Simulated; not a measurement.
Method: DFT PBE, scalar-relativistic, plane waves, PAW. All cells share a 420 eV cutoff and Γ-centred k meshes spaced at most about 0.3 Å⁻¹ (about 0.25 or finer for metals, 2π included). Collinear spin in cells that started with moments and kept them past the coarse steps, no spin elsewhere.

All energies are static (0 K, no zero-point motion). All come from trial cells, and lower structures may exist.

Question: Which of these relaxed structures of TiTeSe is the lowest in energy?
A.

```
CELL_PARAMETERS angstrom
4.72597 0.00000 0.00000
-2.36298 4.09281 0.00000
0.00000 0.00000 4.86538
ATOMIC_POSITIONS crystal
Ti 0.66667 0.33333 0.50000
Te 0.33333 0.66667 0.50000
Se 0.66667 0.33333 0.00000
```

B.

```
CELL_PARAMETERS angstrom
4.26272 0.00000 0.00000
0.00000 4.26272 0.00000
0.00000 0.00000 7.22726
ATOMIC_POSITIONS crystal
Ti 0.00000 0.50000 0.21957
Ti 0.50000 0.00000 0.78043
Te 0.00000 0.50000 0.62093
Te 0.50000 0.00000 0.37907
Se 0.00000 0.00000 0.00000
Se 0.50000 0.50000 0.00000
```

C.

```
CELL_PARAMETERS angstrom
4.94972 0.00000 0.00000
-2.47486 4.28659 0.00000
0.00000 0.00000 6.37260
ATOMIC_POSITIONS crystal
Ti 0.00000 0.00000 0.00000
Ti 0.00000 0.00000 0.50000
Te 0.66667 0.33333 0.25000
Te 0.33333 0.66667 0.75000
Se 0.33333 0.66667 0.25000
Se 0.66667 0.33333 0.75000
```

D.

```
CELL_PARAMETERS angstrom
4.68967 0.00000 0.00000
-2.34483 4.06137 0.00000
0.00000 0.00000 3.50692
ATOMIC_POSITIONS crystal
Ti 0.66667 0.33333 0.50000
Te 0.33333 0.66667 0.50000
Se 0.00000 0.00000 0.00000
```

Answer: B. It has space group P4/nmm (No. 129); the next, A, with space group P-6m2 (No. 187), lies 140 meV/atom higher. Largest moments: B no spin, A 0.3 μB, D no spin, C 1.1 μB. Counting Se or Te atoms around Ti (for each partner element, those within 1.25 times its shortest distance or 1.15 times the sum of covalent radii, where it is the nearest in units of that sum or under 1.3), the lowest has Ti 9 and the next has Ti 5.

These runs have no spin–orbit coupling, which can matter for Te. Another magnetic order may lie lower. Cells relaxed within their symmetry can be saddle points. Some structure types and database cells were kept out of the candidates from the start, so a known form may be missing.

Timing: 4 of the runs behind this (PBE cell relaxation; inputs of 3 to 6 atoms) took 47 s to 5.6 min of wall time each, on one thread of Intel Xeon Platinum 8375C (Ice Lake). Launch command: `dft run input.yaml --threads 1 --pin off --max-ram 2560MiB --backend cpu --events-out ev --progress --plain --runs-dir out`. The hosts were shared, and the program was a development build.
